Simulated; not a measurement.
A relaxation computed with an electronic-structure code, from input to last step.

```yaml
crystal:
  lattice:
    - [4.6525338797, 0.0, 0.0]
    - [0.0, 3.0788827145, 0.0]
    - [0.0, 0.0, 4.7502761881]
  atoms:
    - { symbol: Hf, position: [0.75, 0.0, 0.687] }
    - { symbol: Hf, position: [0.25, 0.0, 0.313] }
    - { symbol: Si, position: [0.75, 0.5, 0.188] }
    - { symbol: Si, position: [0.25, 0.5, 0.812] }
basis:
  ecutwfc: 420
kpoints:
  mp_grid: { grid: [4, 6, 4] }
hamiltonian:
  xc: pbe
scf:
  occupations: { method: gaussian, width: 0.1 }
  lower_state_search: "off"
output:
  forces: true
  stress: true
  eigenvalues: true
relax:
  adjacent_minimum: "off"
  f_tol: 0.04
  max_steps: 70
  cell: { stress_tol: 0.4 }
```

```bash
dft run input.yaml --threads 1 --pin off --max-ram 2560MiB --backend cpu --events-out ev --progress --plain --runs-dir out
```

All numbers below come from an electronic-structure code, DFT PBE, scalar-relativistic, plane waves, PAW.

Of 10 frames 10 are shown, positions in Å and forces in eV/Å; the SCF threshold varies from step to step. Steps run on the plane waves of an earlier cell, with a Pulay correction in the pressure. The basis is chosen afresh for the last frame, the zero of the energies, and at times for earlier ones too; energy and pressure step there, also at an unchanged geometry. The mark taken_back stands on steps that the optimiser undid.

```xyz
4
Lattice="4.6525 0.0000 0.0000 0.0000 3.0789 0.0000 0.0000 0.0000 4.7503" Properties=species:S:1:pos:R:3:forces:R:3 pbc="T T T" step=1 free_energy_over_end_meV_per_atom=121.22 pressure_GPa=4.40
Hf    3.4894    0.0000    3.2634    0.0000    0.0000    1.0969
Hf    1.1631    0.0000    1.4868    0.0000    0.0000   -1.0969
Si    3.4894    1.5394    0.8931    0.0000    0.0000   -0.5224
Si    1.1631    1.5394    3.8572    0.0000    0.0000    0.5224
4
Lattice="4.8815 0.0000 0.0000 0.0000 3.0663 0.0000 0.0000 0.0000 4.7428" Properties=species:S:1:pos:R:3:forces:R:3 pbc="T T T" step=2 free_energy_over_end_meV_per_atom=69.48 pressure_GPa=-0.44
Hf    3.6612    0.0000    3.3851    0.0000    0.0000   -0.6608
Hf    1.2204    0.0000    1.3577    0.0000    0.0000    0.6608
Si    3.6612    1.5332    0.8691    0.0000    0.0000    0.6091
Si    1.2204    1.5332    3.8737    0.0000    0.0000   -0.6091
4
Lattice="4.9271 0.0000 0.0000 0.0000 3.0201 0.0000 0.0000 0.0000 4.7328" Properties=species:S:1:pos:R:3:forces:R:3 pbc="T T T" step=3 free_energy_over_end_meV_per_atom=50.30 pressure_GPa=0.30
Hf    3.6953    0.0000    3.3451    0.0000    0.0000   -0.1379
Hf    1.2318    0.0000    1.3876    0.0000    0.0000    0.1379
Si    3.6953    1.5101    0.8952    0.0000    0.0000    0.2359
Si    1.2318    1.5101    3.8376    0.0000    0.0000   -0.2359
4
Lattice="5.0794 0.0000 0.0000 0.0000 2.8793 0.0000 0.0000 0.0000 4.7716" Properties=species:S:1:pos:R:3:forces:R:3 pbc="T T T" step=4 free_energy_over_end_meV_per_atom=42.38 pressure_GPa=2.45
Hf    3.8096    0.0000    3.3603    0.0000    0.0000    0.5077
Hf    1.2699    0.0000    1.4113    0.0000    0.0000   -0.5077
Si    3.8096    1.4396    0.9609    0.0000    0.0000   -0.1890
Si    1.2699    1.4396    3.8107    0.0000    0.0000    0.1890
4
Lattice="5.0448 0.0000 0.0000 0.0000 2.9227 0.0000 0.0000 0.0000 4.8009" Properties=species:S:1:pos:R:3:forces:R:3 pbc="T T T" step=5 free_energy_over_end_meV_per_atom=31.86 pressure_GPa=0.16
Hf    3.7836    0.0000    3.4256    0.0000    0.0000    0.2621
Hf    1.2612    0.0000    1.3753    0.0000    0.0000   -0.2621
Si    3.7836    1.4614    0.9930    0.0000    0.0000   -0.0302
Si    1.2612    1.4614    3.8080    0.0000    0.0000    0.0302
4
Lattice="5.0729 0.0000 0.0000 0.0000 2.8706 0.0000 0.0000 0.0000 4.8982" Properties=species:S:1:pos:R:3:forces:R:3 pbc="T T T" step=6 free_energy_over_end_meV_per_atom=6.03 pressure_GPa=-0.32
Hf    3.8047    0.0000    3.6580    0.0000    0.0000    0.0330
Hf    1.2682    0.0000    1.2403    0.0000    0.0000   -0.0330
Si    3.8047    1.4353    1.2036    0.0000    0.0000    0.0127
Si    1.2682    1.4353    3.6946    0.0000    0.0000   -0.0127
4
Lattice="5.0429 0.0000 0.0000 0.0000 2.7945 0.0000 0.0000 0.0000 5.0669" Properties=species:S:1:pos:R:3:forces:R:3 pbc="T T T" step=7 free_energy_over_end_meV_per_atom=33.59 pressure_GPa=-0.29 taken_back
Hf    3.7822    0.0000    3.9576    0.0000    0.0000   -0.3955
Hf    1.2607    0.0000    1.1093    0.0000    0.0000    0.3955
Si    3.7822    1.3972    1.4545    0.0000    0.0000   -0.1284
Si    1.2607    1.3972    3.6124    0.0000    0.0000    0.1284
4
Lattice="4.9753 0.0000 0.0000 0.0000 2.8449 0.0000 0.0000 0.0000 5.0128" Properties=species:S:1:pos:R:3:forces:R:3 pbc="T T T" step=8 free_energy_over_end_meV_per_atom=0.70 pressure_GPa=0.32
Hf    3.7315    0.0000    3.7584    0.0000    0.0000   -0.0025
Hf    1.2438    0.0000    1.2544    0.0000    0.0000    0.0025
Si    3.7315    1.4225    1.2502    0.0000    0.0000    0.0070
Si    1.2438    1.4225    3.7625    0.0000    0.0000   -0.0070
4
Lattice="4.9921 0.0000 0.0000 0.0000 2.8512 0.0000 0.0000 0.0000 4.9941" Properties=species:S:1:pos:R:3:forces:R:3 pbc="T T T" step=9 free_energy_over_end_meV_per_atom=0.40 pressure_GPa=0.04
Hf    3.7440    0.0000    3.7454    0.0000    0.0000    0.0004
Hf    1.2480    0.0000    1.2487    0.0000    0.0000   -0.0004
Si    3.7440    1.4256    1.2482    0.0000    0.0000    0.0003
Si    1.2480    1.4256    3.7458    0.0000    0.0000   -0.0003
4
Lattice="4.9921 0.0000 0.0000 0.0000 2.8512 0.0000 0.0000 0.0000 4.9941" Properties=species:S:1:pos:R:3:forces:R:3 pbc="T T T" step=10 free_energy_over_end_meV_per_atom=0.00 pressure_GPa=0.06
Hf    3.7440    0.0000    3.7454    0.0000    0.0000    0.0005
Hf    1.2480    0.0000    1.2487    0.0000    0.0000   -0.0005
Si    3.7440    1.4256    1.2482    0.0000    0.0000    0.0002
Si    1.2480    1.4256    3.7458    0.0000    0.0000   -0.0002
```

The start puts this composition into another compound's structure type, which needn't suit it. At the end the space group is P4/mmm (tolerance 0.05 Å).

It took 62 s on 1 thread of Arm Neoverse V2, on a shared host, peak memory 0.38 GiB.

The k mesh is coarse. Spin–orbit coupling is left out, which can shift energies with elements as heavy as these.